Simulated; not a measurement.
## GaHg: computed properties

Computed with an electronic-structure code, DFT PBE, scalar-relativistic, plane waves, PAW.

Cutoff 420 eV; k points 16×16×16 on the computed 2-atom cell (Γ-centred); Gaussian smearing, width 0.10 eV; no spin polarisation.

The structure is relaxed at this level of theory with its symmetry kept, and needn't be the ground state of this composition.

Space group Fm-3m (No. 225), cubic, a = 5.794 Å. Ga is surrounded by 6 Hg at 2.90 Å; Hg has 6 Ga at 2.90 Å.

| Item | Value |
| --- | --- |
| Volume per atom | 24.31 Å³ |
| Formation energy from the elements' standard states (uncorrected) | +0.077 eV/atom |
| Kohn–Sham band gap | none (metal) |
| Density of states at the Fermi level | 0.9 states/eV per cell |
| Orbital (Löwdin) character within 0.5 eV of the Fermi level | Ga 4p 75 %, Ga 4s 8 %, unprojected 8 % |
| Bader charge by site (e) | Ga (1 in the cell) 0.36, Hg (1 in the cell) -0.36 |

Spin-orbit coupling is left out, which matters for the bands of heavy elements.

The cell was found from a structure generator's guess, not taken from experiment. Löwdin shares on free-atom orbitals overweight diffuse shells.

Wall times with 2 atoms in the input, where recorded: PBE cell relaxation, 10 s; PBE single point, 15 s. They ran on one thread of Intel Xeon 6975P-C (Granite Rapids). The times give a sense of scale, and aren't a controlled comparison. The hosts were shared with other jobs. The program was a development build.
